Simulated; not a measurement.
**Relaxing palladium (omega (AlB2-type))**

Theory: DFT, PBE, plane waves (420 eV) with PAW, scalar-relativistic.

k-point mesh 8×8×12, Fermi-Dirac smearing 0.05 eV, starting moments 0.50 ×3 μB. Cell and atoms relax.

Starting structure:

```yaml
crystal:
  lattice:
    - [4.3646624039, 0.0, 0.0]
    - [-2.182331202, 3.7799085207, 0.0]
    - [0.0, 0.0, 2.6755380536]
  atoms:
    - { symbol: Pd, position: [0.0, 0.0, 0.0], spin: 0.5 }
    - { symbol: Pd, position: [0.3333333333, 0.6666666667, 0.5], spin: 0.5 }
    - { symbol: Pd, position: [0.6666666667, 0.3333333333, 0.5], spin: 0.5 }
hamiltonian:
  xc: pbe
  pseudopotentials:
    kind: paw
    paw:
      Pd: "pseudopotentials/Pd.paw"
basis:
  ecutwfc: 420
  fft_grid_basis: typed
kpoints:
  mp_grid: { grid: [8, 8, 12], shift: [0, 0, 0] }
magnetization:
  spin_polarized: true
scf:
  occupations: { method: fermi_dirac, width: 0.05 }
relax:
  max_steps: 60
  f_tol: 0.01
  cell: {}
output:
  write_density: true
  write_potential: true
  elf: true
  volumetric_format: npy
```

The pressure at the start is 12.2 GPa. By how much does the volume change?

From 14.71 to 15.67 Å³ per atom, 6.5 %. The final cell has a = 4.506 Å, c = 2.673 Å (c/a = 0.593).

How much energy does the relaxation gain?

43.3 meV per atom.

Path of the relaxation (the plane waves are chosen anew near the end, which can shift the energy a little):

```json
{"step": "0", "E − E(final) (meV/atom)": "43.32", "V (Å³/atom)": "14.714", "P (GPa)": "12.19", "max force (eV/Å)": "0.000"}
{"step": "1", "E − E(final) (meV/atom)": "11.33", "V (Å³/atom)": "16.275", "P (GPa)": "-5.46", "max force (eV/Å)": "0.000"}
{"step": "2", "E − E(final) (meV/atom)": "0.77", "V (Å³/atom)": "15.777", "P (GPa)": "-1.06", "max force (eV/Å)": "0.000"}
{"step": "3", "E − E(final) (meV/atom)": "0.32", "V (Å³/atom)": "15.662", "P (GPa)": "0.08", "max force (eV/Å)": "0.000"}
{"step": "4", "E − E(final) (meV/atom)": "0.32", "V (Å³/atom)": "15.670", "P (GPa)": "0.00", "max force (eV/Å)": "0.000"}
{"step": "5", "E − E(final) (meV/atom)": "0.00", "V (Å³/atom)": "15.670", "P (GPa)": "-0.03", "max force (eV/Å)": "0.000"}
```

Which magnetic state does it end in?

non-magnetic.

Cost: the PBE relaxation behind this (3 atoms in its input) took 2.9 min (wall time) on one thread of Intel Xeon Platinum 8259CL (Skylake/Cascade Lake). The command was `dft run input.yaml --threads 1 --pin off --max-ram 3584MiB --backend cpu --events-out ev --progress --plain --runs-dir out`. The host was shared, so the time is rough. The program was a development build.
